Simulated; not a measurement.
The calculation used DFT PBE, scalar-relativistic, plane waves, PAW. Settings: cutoff 420 eV, Γ-centred meshes spaced at most about 0.3 Å⁻¹, and about 0.25 Å⁻¹ or finer for metals (2π included), Gaussian smearing. No spin polarisation in the final relaxations.

Temperature and zero-point effects are left out.

Two relaxed structures of Ge2Pt3:

A.

```
Ge Pt
1.0
     4.94265    0.00000    0.00000
     0.00000    4.94265    0.00000
     0.00000    0.00000    5.14234
Ge Pt
2 3
Cartesian
  2.4713 2.4713 1.3219
  2.4713 2.4713 3.8205
  0.0000 2.4713 2.5712
  2.4713 0.0000 2.5712
  0.0000 0.0000 2.5712
```

B.

```
Ge Pt
1.0
     4.67572    0.00000    0.00000
     0.00000    4.67572    0.00000
     0.00000    0.00000    4.67572
Ge Pt
2 3
Direct
  0.50000 0.50000 0.50000
  0.00000 0.00000 0.00000
  0.50000 0.00000 0.00000
  0.00000 0.50000 0.00000
  0.00000 0.00000 0.50000
```

Question: Which is lower in energy, and by how much?

Answer: B is lower, by 91 meV/atom. A has space group P4/mmm (No. 123), 25.1 Å³/atom and no gap on its mesh; B has space group Pm-3m (No. 221), 20.4 Å³/atom and no gap. Counting Ge atoms around Pt (those within 1.25 times the shortest such distance or 1.15 times the sum of covalent radii; the shortest distance is added where it is long for a bond; a slash parts the counts of unlike sites), A has Pt 4/8 from 3.7 Å and B has Pt 2. A holds Ge–Ge chains (shortest 2.50 Å); in B the shortest Ge–Ge distance is 4.05 Å. The denser one is the lower, and pressure would at first widen the difference. Even the lower one lies +0.43 eV/atom against the reference forms of the elements (uncorrected), so neither is stable at this level. In A, Ge has 2 Ge at 2.50–2.64 Å and 4 Pt at 2.77 Å; around Pt on a site of symmetry mmm lie 2 Pt at 2.47 Å and 4 Ge at 2.77 Å; Pt on a site of symmetry 4/mmm is surrounded by 4 Pt at 2.47 Å. In B, Ge on its first site is surrounded by 12 Pt at 3.31 Å; Ge on its second site has 6 Pt at 2.34 Å; around Pt lie 2 Ge at 2.34 Å, 4 Ge at 3.31 Å and 8 Pt at 3.31 Å. Both come from invented guesses. The part of the Crystallography Open Database at hand lists Ge2Pt3 in space group No. 62, which no cell shown has.

Spin–orbit coupling, which can matter for Pt, is left out. Cells relaxed within their symmetry can be saddle points.

Timing: of two of the runs behind this (PBE cell relaxation; inputs of 5 atoms), the shorter needed 14 s of wall time and the longer 30 s, on one thread of AMD EPYC 9R45 (Zen 5). Launch command: `dft run input.yaml --threads 1 --pin off --max-ram 2560MiB --backend cpu --events-out ev --progress --plain --runs-dir out`. The hosts were shared, so the times are rough. The program was a development build.
